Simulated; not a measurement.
Equation of state of TiSi

```cif
data_structure
_symmetry_space_group_name_H-M 'P 1'
_symmetry_Int_Tables_number 1
_cell_length_a 4.0947
_cell_length_b 4.0947
_cell_length_c 4.0947
_cell_angle_alpha 60.000
_cell_angle_beta 60.000
_cell_angle_gamma 60.000
_cell_volume 48.55
loop_
_atom_site_label
_atom_site_type_symbol
_atom_site_fract_x
_atom_site_fract_y
_atom_site_fract_z
_atom_site_occupancy
Ti1 Ti 0.00000 0.00000 0.00000 1
Si1 Si 0.25000 0.25000 0.25000 1
```

The runs use the primitive cell with vectors (0.000, 2.895, 2.895), (2.895, 0.000, 2.895), (2.895, 2.895, 0.000) Å, to which the k mesh refers.

Conventional cell: a = 5.791 Å, b = 5.791 Å, c = 5.791 Å, α = 90.00°, β = 90.00°, γ = 90.00°. Ti (atom 1) has 4 Si at 2.51 Å as nearest neighbours. Around Si (atom 2) lie 4 Ti at 2.51 Å.

The cell was built from the zincblende type and relaxed in the same program, and has space group F-43m; it needn't be a known or the stable phase.

Methods: DFT, PBE, all-electron LAPW, scalar-relativistic; DFT, PBE, PAW with the program's default frozen-core files, scalar-relativistic.

For LAPW: a Γ-centred 12×12×12 k mesh, Fermi–Dirac smearing of 0.05 eV, basis error target 1 meV/atom, no spin polarisation. PAW takes a cutoff of 420 eV at this cell. The runs share mesh, smearing and spin set-up. Plane-wave (PAW) pressures include the program's estimate of the Pulay term.

The cell above is scaled evenly, with fractional coordinates and shape held.

```
V/V(cell)  V (Å³/atom)  P, LAPW (GPa)  P, PAW (GPa)  free energy over the lowest listed, PAW (meV/atom)
   0.9500       23.060           3.45          3.48                                                12.8
   0.9750       23.667           1.63          1.66                                                 3.2
   1.0000       24.274           0.01          0.03                                                 0.0
   1.0250       24.880          -1.45         -1.42                                                 2.7
   1.0500       25.487              ?             ?                                                   ?
```

Question: Fill in the row V/V(cell) = 1.0500.

Answer: P, LAPW (GPa) = -2.75, P, PAW (GPa) = -2.73, free energy over the lowest listed, PAW (meV/atom) = 10.6.

Question: What do Birch–Murnaghan fits to the pressures give?

Answer: LAPW: V0 = 24.28 Å³/atom, B0 = 61 GPa, B0′ = 3.4; PAW: V0 = 24.29 Å³/atom, B0 = 61 GPa, B0′ = 3.4.

PAW's V0 lies 0.04 % from the all-electron value and its B0 0.0 %. Symmetry fixes shape and coordinates here, so this is the relaxed modulus.

Timing: 10 timed runs behind this (inputs of 2 atoms) took 4.9 to 34 s of wall time each (median 20 s), on one thread of Arm Neoverse V1. Launch command: `dft run input.yaml --threads 1 --pin off --max-ram 2048MiB --backend cpu --events-out ev --progress --plain --runs-dir out`. The hosts were shared, so the times are rough. The program was a development build.
